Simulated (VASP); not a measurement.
CsI (distorted zincblende), PBEsol single-point calculation: the unnamed code's output and VASP's

```cif
data_structure
_symmetry_space_group_name_H-M 'P 1'
_symmetry_Int_Tables_number 1
_cell_length_a 6.2600
_cell_length_b 5.9976
_cell_length_c 6.1393
_cell_angle_alpha 60.760
_cell_angle_beta 58.664
_cell_angle_gamma 59.298
_cell_volume 161.29
loop_
_atom_site_label
_atom_site_type_symbol
_atom_site_fract_x
_atom_site_fract_y
_atom_site_fract_z
_atom_site_occupancy
Cs1 Cs 0.00390 0.99140 0.99650 1
I1 I 0.25260 0.25850 0.24570 1
```

The unnamed code printed

```
SCF 1 converged in 6 iterations: F = -13020.930884 eV  dr2 = 1.25e-8
  greatest PAW one-centre occupation: 0.999 electrons in one spin orbital (limit 2), on the I atom at site 1 (counted from 0), in its partial waves of l = 2
SCF converged after 6 iterations
Free energy (F): -13020.930884 eV
Harris-Foulkes:  -13020.930884 eV  (|F-HF|=5.17e-9)
Internal energy: -13020.930884 eV  (E = F + TS)
E sigma→0 (E₀):  -13020.930884 eV
Fermi energy:    1.701199 eV
--- Per-component energies (eV) ---
  E_band       = -531.411319
  E_kinetic    = 331.818584
  E_local      = -3204.985669  (includes V_loc(G=0)·N_el)
  E_nonlocal   = -56.989880
  E_hartree    = 1546.798022
  E_xc         = -299.913390
  E_vxc        = -254.570549  (∫ρ·V_xc dr)
  E_paw        = -9720.934636  (= ΣΔE_a)
  E_vpaw       = -440.273090  (= ΣTr[D̂ρ^β])
  E_aug_tail   = 0.000013  (compensation charges beyond the density's cutoff)
  E_ewald      = -1617.280231
  E_core_change = 0.556302  (= ΣΔE_core)
  E_smearing   = -0.000000  (= −TS)
  E_closure    = -0.000000  (closes the sum)
  Σ components = -13020.930884   (vs F -13020.930884, Δ=0.00e0)
--- Forces (eV/Å), atoms counted from 1 ---
  atom   1  Cs     0.10035551    -0.05424338     0.09179350
  atom   2  I     -0.10035988     0.05428178    -0.09180030
  max |Σ_I F_I| component: 3.84e-5 eV/Å
--- Stress (GPa, compression-positive) ---
       -0.124931      -0.184155       0.107507
       -0.184155      -0.145546      -0.221661
        0.107507      -0.221661      -0.136576
  P = ⅓ Tr σ = -0.1357 GPa (-1.357 kbar)
--- Band table (eV; the first three rows and the last of 36) ---
  k-point 0: bands = ["-42.5630", "-42.5621", "-42.5619", "-42.5611", "-42.5600", "-20.2612", "-10.2698", "-7.0851", "-7.0741", "-7.0695", "-0.3919", "-0.3868", "-0.3747", "3.5772", "6.0148", "6.2562", "6.9510"]
  k-point 1: bands = ["-42.5630", "-42.5621", "-42.5619", "-42.5611", "-42.5600", "-20.2600", "-10.2941", "-7.0942", "-7.0771", "-7.0441", "-0.4578", "-0.3671", "-0.3279", "4.2490", "5.8667", "6.0291", "6.6900"]
  k-point 2: bands = ["-42.5630", "-42.5621", "-42.5619", "-42.5611", "-42.5600", "-20.2587", "-10.3178", "-7.1019", "-7.0839", "-7.0178", "-0.4896", "-0.3452", "-0.2876", "5.2676", "5.4549", "6.0141", "6.1363"]
  k-point 35: bands = ["-42.5630", "-42.5621", "-42.5619", "-42.5611", "-42.5600", "-20.2589", "-10.3085", "-7.1016", "-7.0842", "-7.0350", "-0.4842", "-0.3365", "-0.3181", "5.2510", "5.5382", "6.0569", "6.1467"]
```

The two codes use different PAW datasets and cutoffs. VASP's cell holds 16 valence electrons and the unnamed code's 26. The unnamed code's stress includes a Pulay correction; VASP's doesn't.

What does VASP give for the same cell and level of theory?

gap between bands v and c on the k mesh 3.79 eV; least direct gap on the k mesh 3.95 eV; pressure -0.1 GPa; largest force 0.15 eV/Å.

From OUTCAR

```
k-points           NKPTS =     36   k-points in BZ     NKDIM =     36   number of bands    NBANDS=     15

   NELECT =      16.0000    total number of electrons

   dimension x,y,z NGX =    48 NGY =   48 NGZ =   48
   dimension x,y,z NGXF=    96 NGYF=   96 NGZF=   96

  energy-cutoff  :      520.00
  volume of cell :      161.29
      direct lattice vectors                 reciprocal lattice vectors
    -0.002100000  4.472900000  4.379600000    -0.119031866  0.112452185  0.113426489
     4.170800000  0.068100000  4.309400000     0.120553166 -0.114686307  0.117187310
     4.223700000  4.455400000  0.015300000     0.117656768  0.113305821 -0.115663195

 k-points in reciprocal lattice and weights: KPOINTS created by Atomic Simulation Env
   0.00000000  0.00000000  0.00000000       0.016
   0.25000000  0.00000000  0.00000000       0.031
   0.50000000  0.00000000  0.00000000       0.016
   0.00000000  0.25000000 -0.00000000       0.031
   0.25000000  0.25000000 -0.00000000       0.031
   0.50000000  0.25000000  0.00000000       0.031
  -0.25000000  0.25000000 -0.00000000       0.031
   0.00000000  0.50000000 -0.00000000       0.016
   ...

 E-fermi :  -1.6022

 k-point     1 :       0.0000    0.0000    0.0000
  band No.  band energies     occupation
      1     -22.1394      2.00000
      2     -12.1345      2.00000
      3      -8.9657      2.00000
      4      -8.9553      2.00000
      5      -8.9508      2.00000
      6      -2.2647      2.00000
      7      -2.2596      2.00000
      8      -2.2475      2.00000
      9       1.7014      0.00000
     10       4.1328      0.00000
     11       4.3741      0.00000
     12       5.0848      0.00000
     13       5.2999      0.00000
     14       5.4727      0.00000
     15       6.3823      0.00000

 k-point     2 :       0.2500    0.0000    0.0000
  band No.  band energies     occupation
      1     -22.1382      2.00000
      2     -12.1582      2.00000
      3      -8.9747      2.00000
      4      -8.9589      2.00000
      5      -8.9261      2.00000
      6      -2.3299      2.00000
      7      -2.2312      2.00000
      8      -2.2077      2.00000
      9       2.3699      0.00000
     10       3.9979      0.00000
     11       4.1507      0.00000
     12       4.8064      0.00000
     13       5.2550      0.00000
     14       5.5494      0.00000
     15       5.6446      0.00000

 k-point     3 :       0.5000    0.0000    0.0000
  band No.  band energies     occupation
      1     -22.1370      2.00000
      2     -12.1813      2.00000
      3      -8.9829      2.00000
      4      -8.9641      2.00000
      5      -8.9019      2.00000
      6      -2.3630      2.00000
      7      -2.2061      2.00000
      8      -2.1674      2.00000
      9       3.3844      0.00000
     10       3.5875      0.00000
     11       4.1183      0.00000
     12       4.2913      0.00000
     13       4.9901      0.00000
     14       5.1774      0.00000
     15       5.7562      0.00000

 k-point     4 :       0.0000    0.2500   -0.0000
  band No.  band energies     occupation
      1     -22.1379      2.00000
      2     -12.1653      2.00000
      3      -8.9641      2.00000
      4      -8.9613      2.00000
      5      -8.9259      2.00000
      6      -2.3209      2.00000
      7      -2.2253      2.00000
      8      -2.2089      2.00000
      9       2.3803      0.00000
     10       3.9508      0.00000
     11       4.0808      0.00000
     12       4.8158      0.00000
     13       5.3845      0.00000
     14       5.5610      0.00000
     15       5.5950      0.00000

 k-point     5 :       0.2500    0.2500   -0.0000
  band No.  band energies     occupation
      1     -22.1377      2.00000
      2     -12.1673      2.00000
      3      -8.9821      2.00000
      4      -8.9689      2.00000
      5      -8.9029      2.00000
      6      -2.3925      2.00000
      7      -2.2049      2.00000
      8      -2.1633      2.00000
      9       2.6133      0.00000
     10       3.4336      0.00000
     11       4.6171      0.00000
     12       4.8637      0.00000
     13       5.2854      0.00000
     14       5.5256      0.00000
     15       6.1144      0.00000

 k-point     6 :       0.5000    0.2500    0.0000
  band No.  band energies     occupation
      1     -22.1365      2.00000
      2     -12.1901      2.00000
      3      -9.0068      2.00000
      4      -8.9761      2.00000
      5      -8.8601      2.00000
      6      -2.3925      2.00000
      7      -2.1851      2.00000
      8      -2.1465      2.00000
      9       3.1520      0.00000
     10       3.5003      0.00000
     11       4.3565      0.00000
     12       4.5205      0.00000
     13       5.2569      0.00000
     14       5.5655      0.00000
     15       5.9308      0.00000

 ...

  Total       -0.1116311     -0.1302384     -0.1223255     -0.1897321     -0.2280588      0.1101867
  in kB       -1.1088660     -1.2936985     -1.2150970     -1.8846671     -2.2653782      1.0945184
  external PRESSURE =      -1.2058872 kB  Pullay stress =       0.0000000 kB

 POSITION                                       TOTAL-FORCE (eV/Angst)
 -----------------------------------------------------------------------------------
      8.34384      4.52476      4.30467         0.102627     -0.055480      0.093754
      2.11538      2.24215      2.22403        -0.102627      0.055480     -0.093754
 -----------------------------------------------------------------------------------
    total drift:                                0.000098     -0.000139     -0.000054

  FREE ENERGIE OF THE ION-ELECTRON SYSTEM (eV)
  ---------------------------------------------------
  free  energy   TOTEN  =        -5.5356419285 eV

  energy  without entropy=       -5.5356419285  energy(sigma->0) =       -5.53564193
```

Timing: the PBEsol single point behind this (2 atoms in its input) took 1.8 min of wall time on one MPI rank of Intel Xeon Platinum 8488C. Command: `mpirun -np 1 vasp_std`. The host was shared with other jobs, which can slow a run.
